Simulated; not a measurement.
**Structure relaxation of GeF₂**

All numbers below come from DFT PBE, scalar-relativistic, plane waves, PAW. Cutoff 420 eV, Γ-centred k mesh, Gaussian smearing, no spin polarisation in the final step.

GeF₂ was placed on the 3R molybdenite structure type (R3m, No. 160), with Ge in place of Mo, F in place of S, at a guessed volume.

```xyz
3
Lattice="1.5061 0.8696 5.8314 -1.5061 0.8696 5.8314 0.0000 -1.7391 5.8314" Properties=species:S:1:pos:R:3 pbc="T T T"
Ge    0.0000    0.0000    0.0000
F     0.0000    0.0000   13.0927
F     0.0000    0.0000   10.2324
```

Steps on the 6×6×6 mesh (3 atoms). 11 of 11 steps are shown, and the free energy counts from the last. Trial steps that were taken back and renewals of the plane-wave basis can be among the rows.

```
step  ΔF (meV/atom) V (Å³/atom) P (GPa) largest force component (eV/Å)
   1          153.8        15.27     5.64                           0.365
   2           65.6        16.62     3.16                           0.152
   3           41.0        17.77    -1.12                           0.034
   4           36.9        17.21    -0.07                           0.008
   5           34.8        16.82     0.14                           0.016
   6           33.8        16.59     0.06                           0.009
   7            8.4        16.59     2.31                           0.017
   8            2.8        16.94     0.87                           0.004
   9            3.2        17.33     0.03                           0.004
  10            4.2        17.54    -0.02                           0.007
  11            0.0        17.54     0.09                           0.006
```

A final relaxation ran on a 12×12×12 mesh. The relaxed crystal, R3m (No. 160):

```cif
data_structure
_symmetry_space_group_name_H-M 'R3m:H'
_symmetry_Int_Tables_number 160
_cell_length_a 3.3763
_cell_length_b 3.3763
_cell_length_c 16.0303
_cell_angle_alpha 90.000
_cell_angle_beta 90.000
_cell_angle_gamma 120.000
_cell_volume 158.26
loop_
_atom_site_label
_atom_site_type_symbol
_atom_site_symmetry_multiplicity
_atom_site_Wyckoff_symbol
_atom_site_fract_x
_atom_site_fract_y
_atom_site_fract_z
_atom_site_occupancy
Ge1 Ge 3 a 0.00000 0.00000 0.00007 1
F1 F 3 a 0.00000 0.00000 0.25622 1
F2 F 3 a 0.33333 0.66667 0.07708 1
```

```
Volume per atom          : 17.6 Å³
Density                  : 3.5 g/cm³
Energy over the elements : -1.688 eV/atom
Gap on the 12×12×12 mesh : 2.90 eV
```

Energies over the elements count from the elements' standard structures at the same level (F₂ as a molecule), with no empirical corrections.

The final run used a 12×12×12 mesh on its 3-atom cell and 0.02 eV smearing. Weakly bound directions are ill-defined at this level, which has no dispersion term.

A structure relaxed within its symmetry needn't be a true minimum.

Cost: 3 runs of about 0.83 core-minutes in all, on Intel Xeon 6975P-C (Granite Rapids) (shared hosts).